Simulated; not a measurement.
Input

```yaml
crystal:
  lattice:
    - [5.028061608, 0.0, 0.0]
    - [-2.514030804, 4.3544290843, 0.0]
    - [0.0, 0.0, 3.1196908109]
  atoms:
    - { symbol: Hf, position: [1.0, 1.0, 0.0] }
    - { symbol: Hf, position: [0.3333333333, 0.6666666667, 0.5] }
    - { symbol: Hf, position: [0.6666666667, 0.3333333333, 0.5] }
hamiltonian:
  xc: revpbe
  pseudopotentials:
    kind: paw
    paw:
      Hf: "pseudopotentials/Hf.paw"
basis:
  ecutwfc: 420
  fft_grid_basis: typed
kpoints:
  mp_grid: { grid: [10, 10, 13], shift: [0, 0, 0] }
magnetization:
  spin_polarized: false
scf:
  occupations: { method: fermi_dirac, width: 0.1 }
```

Output

```
Engine: dft, x86_64-unknown-linux-gnu
Pseudopotentials: kind: paw
Pseudopotential: Hf, paw, valence charge 26, recommended cutoff 420 eV (normal) 
Functional definition: revPBE
  parameter kappa = 1.245
  parameter beta = 0.06672455060314922
  exchange = pbe_x(kappa = kappa, mu = beta*pi^2/3)
  correlation = pbe_c(beta = beta)
Crystal: 3 atoms, lattice volume = 68.304 Å³
Basis set: ecut = 420 eV, 1349 PW (Γ)
Bands: 47, of which v1, the nominal top of the filled ones, is band 39 counted from 1 (38 counted from 0)
Symmetry: 24 space group operations
Space group: P6/mmm (ITA 191), of the structure as read, at distance tolerance 4.1e-5 Å
k-points: 98 of 1300
Non-local potential: Hf, projectors of the file, l = 0: 3, l = 1: 2, l = 2: 2, l = 3: 3
PAW form: soft (Blöchl's): semilocal exchange-correlation on the pseudo side does not see the compensation charge
PAW frozen core: Hf, regenerated for the run's functional, and the local potential with it (the file was generated under x = pbe(κ = 0.804, μ = 0.2195149727645171), c = pbe(β = 0.06672455060314922))
PAW one-centre angular grid: Hf, 590 points (default); XC on 64 Gauss nodes
Initial density: superposition of atomic densities (neutral atoms: chi_scale 0, normalization atom), corrected by the library's trained network
Initial wavefunctions: pseudopotential atomic-orbital guess
Functional: x = revpbe(κ = 1.245, μ = 0.2195149727645171), c = pbe(β = 0.06672455060314922)
SCF iter   1: F=—  HF=-47190.549574 eV  |F-HF|=—  |Δ(HF+E_count)|=         —  Δρ=1.02e-2  dr2=2.06e-1  ethr=1.77e-3  ⟨swp⟩=4.9  Hψ=13666  notcnv=0
SCF iter   2: F=—  HF=-47190.522659 eV  |F-HF|=—  |Δ(HF+E_count)|=   2.69e-2  Δρ=4.45e-3  dr2=2.72e-2  ethr=2.64e-4  ⟨swp⟩=1.0  Hψ=5394  notcnv=0
SCF iter   3: F=—  HF=-47190.519012 eV  |F-HF|=—  |Δ(HF+E_count)|=   3.65e-3  Δρ=1.86e-3  dr2=3.82e-3  ethr=3.49e-5  ⟨swp⟩=2.0  Hψ=7126  notcnv=0
SCF iter   4: F=—  HF=-47190.517069 eV  |F-HF|=—  |Δ(HF+E_count)|=   1.94e-3  Δρ=1.12e-3  dr2=1.19e-3  ethr=4.90e-6  ⟨swp⟩=2.0  Hψ=8470  notcnv=0
SCF iter   5: F=—  HF=-47190.517053 eV  |F-HF|=—  |Δ(HF+E_count)|=   1.58e-5  Δρ=3.66e-4  dr2=8.50e-5  ethr=1.53e-6  ⟨swp⟩=2.0  Hψ=8434  notcnv=0
SCF iter   6: F=—  HF=-47190.517003 eV  |F-HF|=—  |Δ(HF+E_count)|=   4.98e-5  Δρ=1.07e-4  dr2=5.16e-6  ethr=1.09e-7  ⟨swp⟩=2.1  Hψ=8466  notcnv=0
SCF iter   7: F=—  HF=-47190.516996 eV  |F-HF|=—  |Δ(HF+E_count)|=   7.41e-6  Δρ=6.87e-5  dr2=1.88e-6  ethr=6.61e-9  ⟨swp⟩=3.0  Hψ=9170  notcnv=0
SCF iter   8: F=—  HF=-47190.516996 eV  |F-HF|=—  |Δ(HF+E_count)|=   1.14e-7  Δρ=1.86e-5  dr2=3.49e-7  ethr=2.41e-9  ⟨swp⟩=2.2  Hψ=8442  notcnv=0
SCF iter   9: F=-47190.516996 eV  HF=-47190.516996 eV  |F-HF|=3.01e-8  |Δ(HF+E_count)|=   3.04e-7  Δρ=5.66e-6  dr2=2.48e-8  ethr=1.28e-10  ⟨swp⟩=4.1  Hψ=13823  notcnv=0
SCF 1 converged in 9 iterations: F = -47190.516996 eV  dr2 = 2.48e-8
SCF converged after 9 iterations
Free energy (F): -47190.516996 eV
Harris-Foulkes:  -47190.516996 eV  (|F-HF|=3.01e-8)
Internal energy: -47190.428926 eV  (E = F + TS)
E sigma→0 (E₀):  -47190.472961 eV
Entropy (-TS):   -0.088070 eV (-29.357 meV/atom)
Fermi energy:    19.404159 eV
--- Per-component energies (eV) ---
  E_band       = 76.715537
  E_kinetic    = 1270.819814
  E_local      = -15395.916819  (includes V_loc(G=0)·N_el)
  E_nonlocal   = -3736.937661
  E_hartree    = 7233.098809
  E_xc         = -900.592224
  E_vxc        = -797.444349  (∫ρ·V_xc dr)
  E_paw        = -20808.469290  (= ΣΔE_a)
  E_vpaw       = 4269.995187  (= ΣTr[D̂ρ^β])
  E_aug_tail   = -0.000004  (compensation charges beyond the density's cutoff)
  E_ewald      = -14852.035046
  E_core_change = -0.396505  (= ΣΔE_core)
  E_smearing   = -0.088070  (= −TS)
  E_closure    = -0.000000  (closes the sum)
  Σ components = -47190.516996   (vs F -47190.516996, Δ=0.00e0)
```

Time and hardware: the run behind this (3 atoms in its input) took 6.6 s of wall time on 2 threads of AMD EPYC 7R43 (Zen 3). The host was shared with other jobs. The program was a development build.
